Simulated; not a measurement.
Is this Co3Si4Ni structure stable?

The structure comes from a generated guess, relaxed at this level; another structure or a mixture of phases may lie lower.

The calculation used DFT PBE, scalar-relativistic, plane waves, PAW. The final run on the 8-atom cell used 420 eV, a Γ-centred 14×6×8 mesh, 0.10 eV smearing and collinear spin.

```cif
data_structure
_symmetry_space_group_name_H-M 'Pmm2'
_symmetry_Int_Tables_number 25
_cell_length_a 2.8265
_cell_length_b 6.7398
_cell_length_c 4.7699
_cell_angle_alpha 90.000
_cell_angle_beta 90.000
_cell_angle_gamma 90.000
_cell_volume 90.86
loop_
_atom_site_label
_atom_site_type_symbol
_atom_site_symmetry_multiplicity
_atom_site_Wyckoff_symbol
_atom_site_fract_x
_atom_site_fract_y
_atom_site_fract_z
_atom_site_occupancy
Co1 Co 1 c 0.50000 0.00000 0.33524 1
Co2 Co 2 g 0.00000 0.25137 0.66481 1
Si1 Si 1 d 0.50000 0.50000 0.84131 1
Si2 Si 1 c 0.50000 0.00000 0.83910 1
Si3 Si 2 g 0.00000 0.24686 0.15838 1
Ni1 Ni 1 d 0.50000 0.50000 0.33798 1
```

The zero of energy is the elements' standard structures at the same level; no fitted shifts are applied.

Question: These tests were run: energy against the elements; random kick, then relaxation without symmetry; phonons at Γ. What do they show?

Answer:

```json
{"test": "energy against the elements", "result": "−0.44 eV/atom"}
{"test": "random kick, then relaxation without symmetry", "result": "returns"}
{"test": "phonons at Γ", "result": "lowest optical mode 168 cm⁻¹"}
```

It fails none of these tests. Whether a mixture of other phases lies lower isn't tested here. Phonons away from Γ weren't computed.

Another magnetic order may lie lower. The kick test ran on a coarse mesh. The run for the phonons used a 14×6×8 k mesh and Gaussian smearing of 0.20 eV. The cell carries site moments Co 0.5, 0.4 (×2) μB.

Wall-clock times, where recorded: PBE single point (8 atoms), 44 s; PBE cell relaxation (2 runs, 8 atoms), 3.6 to 8.2 min each; PBE phonon run, 40 min. They ran on 4 threads of AMD EPYC (Zen 3). Launch command: `dft run input.yaml --threads 4 --pin off --max-ram 8192MiB --backend cpu --events-out ev --progress --plain --runs-dir out`. Each time covers all that its run computed. The hosts were shared with other jobs. The program was a development build.
